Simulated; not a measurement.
All numbers below come from an electronic-structure code, DFT PBE, scalar-relativistic, plane waves, PAW. Settings: cutoff 420 eV, Γ-centred meshes spaced at most about 0.3 Å⁻¹, and about 0.25 Å⁻¹ or finer for metals (2π included), Gaussian smearing. No spin polarisation.

Temperature and zero-point effects are left out.

Compare these two cells of Si3W2, each relaxed at this level.

A.

Space group P-3m1 (No. 164). a = 4.362 Å, b = 4.362 Å, c = 5.024 Å, α = 90.00°, β = 90.00°, γ = 120.00°
```tsv
atom	site	symmetry	x	y	z
Si	1a	-3m.	0.0000	0.0000	0.0000
Si	2d	3m.	0.3333	0.6667	0.6091
W	2d	3m.	0.3333	0.6667	0.1105
```

B.

Space group P-62m (No. 189). a = 4.809 Å, b = 4.809 Å, c = 3.961 Å, α = 90.00°, β = 90.00°, γ = 120.00°
```csv
atom,site,symmetry,x,y,z
Si,3f,m2m,0.3006,0.3006,0.0000
W,2d,-6..,0.3333,0.6667,0.5000
```

**Question.** Which would you expect to be lower, and how large is the difference?

**Answer.** A is lower, by 35 meV/atom. A has space group P-3m1 (No. 164), 16.6 Å³/atom and no gap on its mesh; B has space group P-62m (No. 189), 15.9 Å³/atom and no gap. Counting Si atoms around W (those within 1.25 times the shortest such distance or 1.15 times the sum of covalent radii; a plus sign parts nearer from farther groups), A has W 5+3 and B has W 6. B holds Si–Si units of three or more atoms (shortest 2.50 Å); in A the shortest Si–Si distance is 2.75 Å, near bonding range too. The lower one is the more open, so pressure narrows the difference. Even the lower one lies +0.19 eV/atom against the reference forms of the elements (uncorrected), so neither is stable at this level. In A, Si on a site of symmetry -3m is surrounded by 6 W at 2.58 Å and 6 Si at 3.19 Å; around Si on a site of symmetry 3m lie 2 W at 2.51–2.52 Å, 3 Si at 2.75 Å, 3 W at 2.89 Å and 3 Si at 3.19 Å; W has 5 Si at 2.51–2.58 Å, 3 W at 2.75 Å and 3 Si at 2.89 Å. In B, Si has 2 Si at 2.50 Å, 4 W at 2.60 Å and 4 Si at 2.92 Å; W has 6 Si at 2.60 Å and 3 W at 2.78 Å. Both come from invented guesses.

These runs have no spin–orbit coupling, which can matter for W. Cells relaxed within their symmetry can be saddle points.
